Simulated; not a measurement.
# Electrostatic potentials at the Li nuclei in Li2GeF6

Cell: a COD entry, ions relaxed with PBE at fixed cell.

Space group P321 (No. 150); a = 8.4100, c = 4.6200 Å, γ = 120.00°.

| site | Wyckoff | site symmetry | x | y | z |
| --- | --- | --- | --- | --- | --- |
| Li1 | 3f | .2. | 0.7026 | 0.7026 | 0.5000 |
| Li4 | 3e | .2. | 0.3673 | 0.3673 | 0.0000 |
| Ge7 | 1a | 32. | 0.0000 | 0.0000 | 0.0000 |
| Ge8 | 2d | 3.. | 0.3333 | 0.6667 | 0.5112 |
| F10 | 6g | 1 | 0.0968 | 0.8900 | 0.7783 |
| F16 | 6g | 1 | 0.2231 | 0.7634 | 0.2883 |
| F22 | 6g | 1 | 0.4513 | 0.5787 | 0.7351 |

One atom of each set is listed.

Method: Kohn–Sham DFT, PBE, plane waves and PAW (field gradients read without the response of the frozen cores, which leaves them typically 4 to 6 % off), scalar-relativistic, 420 eV cutoff, Γ-centred 3×3×5 k-points, Fermi–Dirac smearing 0.02 eV.

The potential at a nucleus is that of all electrons and the other nuclei. A higher potential binds the core electrons more strongly, so differences between sites of one element are the initial-state part of core-level shifts.

Q: Rank the Li sites by the potential at the nucleus, lowest first, and give each against the lowest.
A. Li4: 6 F at 1.98–2.15 Å
B. Li1: 6 F at 1.95–2.13 Å

A: B (0.00 V), A (0.25 V).

Time and hardware: the run behind this (27 atoms in its input) took 81 s of wall time on one thread of Arm Neoverse V1. Launch command: `dft run input.yaml --threads 1 --pin off --max-ram 3072MiB --backend cpu --events-out ev --progress --plain --runs-dir out`. The host was shared, so the time is rough. The program was a development build.
